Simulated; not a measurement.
## Zone-centre phonons of NaLiB₂C₂: input and output

Theory: DFT PBEsol, scalar-relativistic, plane waves, PAW.

It can be run as:
```bash
dft run input.yaml --threads 1 --pin off --backend cpu --events-out ev --progress --plain --runs-dir out  # memory cap (--max-ram) not shown
```

Input (bare energies are in eV):
```yaml
crystal:
  lattice:
    - [2.7723612377, 0.0, 0.0]
    - [-1.3861806188, 2.4009352603, 0.0]
    - [0.0, 0.0, 7.6233360753]
  atoms:
    - { symbol: Na, position: [0.0, 0.0, 0.0] }
    - { symbol: Li, position: [0.0, 0.0, 0.5] }
    - { symbol: B, position: [0.3333333333, 0.6666666667, 0.2737652693] }
    - { symbol: B, position: [0.6666666667, 0.3333333333, 0.7262347307] }
    - { symbol: C, position: [0.3333333333, 0.6666666667, 0.7265234105] }
    - { symbol: C, position: [0.6666666667, 0.3333333333, 0.2734765895] }
basis:
  ecutwfc: 420
kpoints:
  mp_grid: { grid: [12, 12, 4] }
hamiltonian:
  xc: pbesol
scf:
  occupations: { method: fixed }
output:
  eigenvalues: true
phonons:
  method: dfpt
  dielectric: true
  rigid_motions: translations
  eigenvectors: true
```

Results section of the output:
```
--- Phonons (Γ-DFPT): 8 representative perturbations + reference, on 164 of 576 k-points (Σ response iterations 24) ---
  k mesh reduced under 2 symmetry operations, with k and −k counted as one. Each operation leaves every solved perturbation unchanged. A smaller set is not considered because the run solves the response ...
  ASR residual: 2.385e-5 → 0.000e0 eV/Å²; symmetrization residual: 2.779e-6 eV/Å²
  ASR residual per site (eV/Å²): 2.36e-5 1.17e-5 1.72e-5 1.72e-5 2.39e-5 2.39e-5
  Γ frequencies (cm⁻¹): 0.00 0.00 0.00 165.83 165.83 186.43 186.43 304.02 332.33 339.40 339.40 479.21 813.93 824.18 1115.75 1115.75 1121.66 1121.66
  ε∞ (high-frequency dielectric tensor):
       11.981998     0.000000     0.000000
        0.000000    11.981998     0.000000
        0.000000     0.000000     5.768749
  ε⁰ (static dielectric tensor: ions relaxed, cell fixed):
       16.163238     0.000000     0.000000
        0.000000    16.163238     0.000000
        0.000000     0.000000     8.698911
  ε⁰ − ε∞ (ionic part):
        4.181240     0.000000     0.000000
        0.000000     4.181240    -0.000000
        0.000000    -0.000000     2.930162
  softest optical mode at Γ: 165.83 cm⁻¹; the repairs (sum rule, projections) moved no ω² at Γ by more than (1.58 cm⁻¹)²
  Born effective charges Z* (e; rows j = field, columns β = displacement):
    site 0:
         0.81721    0.00000    0.00000
         0.00000    0.81721    0.00000
         0.00000    0.00000    1.49828
    site 1:
         0.82792    0.00000    0.00000
         0.00000    0.82792    0.00000
         0.00000    0.00000    1.01449
    site 2:
         2.30326    0.00000    0.00000
         0.00000    2.30326    0.00000
         0.00000    0.00000   -0.02824
    site 3:
         2.30326    0.00000    0.00000
         0.00000    2.30326    0.00000
         0.00000    0.00000   -0.02824
    site 4:
        -3.12583   -0.00000   -0.00000
        -0.00000   -3.12583   -0.00000
        -0.00000   -0.00000   -1.22815
    site 5:
        -3.12583   -0.00000   -0.00000
        -0.00000   -3.12583   -0.00000
        -0.00000   -0.00000   -1.22815
  Z* charge neutrality: 1.604e-3 e pre-enforcement
  solved inside a basis spanned on kpoints, on 16×16×6 k-points, its susceptibility summed on 22×22×8: ε∞ is read to err by 4.9e-2, Z* by 2.5e-2 e (field_mesh: kpoints solves on kpoints); Z* is corrected for ...
  optical modes at Γ without the LO–TO term, one row a degenerate level:
      ω (cm⁻¹) modes IR ((D/Å)²/amu)
        165.83      2             0.0000
        186.43      2             1.2778
        304.02      1             0.0000
        332.33      1             5.0999
        339.40      2             7.8445
        479.21      1             4.8910
        813.93      1             1.4811
        824.18      1             0.0000
       1115.75      2           117.1344
       1121.66      2             0.0000
  optical modes at Γ + LO–TO along q̂ = [1.0000, 0.0000, 0.0000]:
      ω (cm⁻¹) modes IR ((D/Å)²/amu)
        165.83      2             0.0000
        186.43      1             0.6389
        190.85      1             0.3523
        304.02      1             0.0000
        332.33      1             5.0999
        339.40      1             3.9223
        356.45      1             2.9046
        479.21      1             4.8910
        813.93      1             1.4811
        824.18      1             0.0000
       1115.75      1            58.5672
       1121.66      2             0.0000
       1205.33      1            59.8714
  optical modes at Γ + LO–TO along q̂ = [0.0000, 1.0000, 0.0000]:
      ω (cm⁻¹) modes IR ((D/Å)²/amu)
        165.83      2             0.0000
        186.43      1             0.6389
        190.85      1             0.3523
        304.02      1             0.0000
        332.33      1             5.0999
        339.40      1             3.9223
        356.45      1             2.9046
        479.21      1             4.8910
        813.93      1             1.4811
        824.18      1             0.0000
       1115.75      1            58.5672
       1121.66      2             0.0000
       1205.33      1            59.8714
  optical modes at Γ + LO–TO along q̂ = [0.0000, 0.0000, 1.0000]:
      ω (cm⁻¹) modes IR ((D/Å)²/amu)
        165.83      2             0.0000
        186.43      2             1.2778
        304.02      1             0.0000
        339.40      2             7.8445
        369.99      1             2.3957
        523.59      1             7.0552
        821.65      1             2.0210
        824.18      1             0.0000
       1115.75      2           117.1344
       1121.66      2             0.0000
```

The cell was built by swapping an element in a database structure (itself possibly hypothetical) and relaxing; it need not be the stable form of this composition. The run warned that the force constants aren't converged on this k mesh, so the frequencies and all that is formed from them are rough.

Time and hardware: the PBEsol phonon run behind this needed 7.1 min (wall time) on one thread (processor not recorded). The program was a development build.
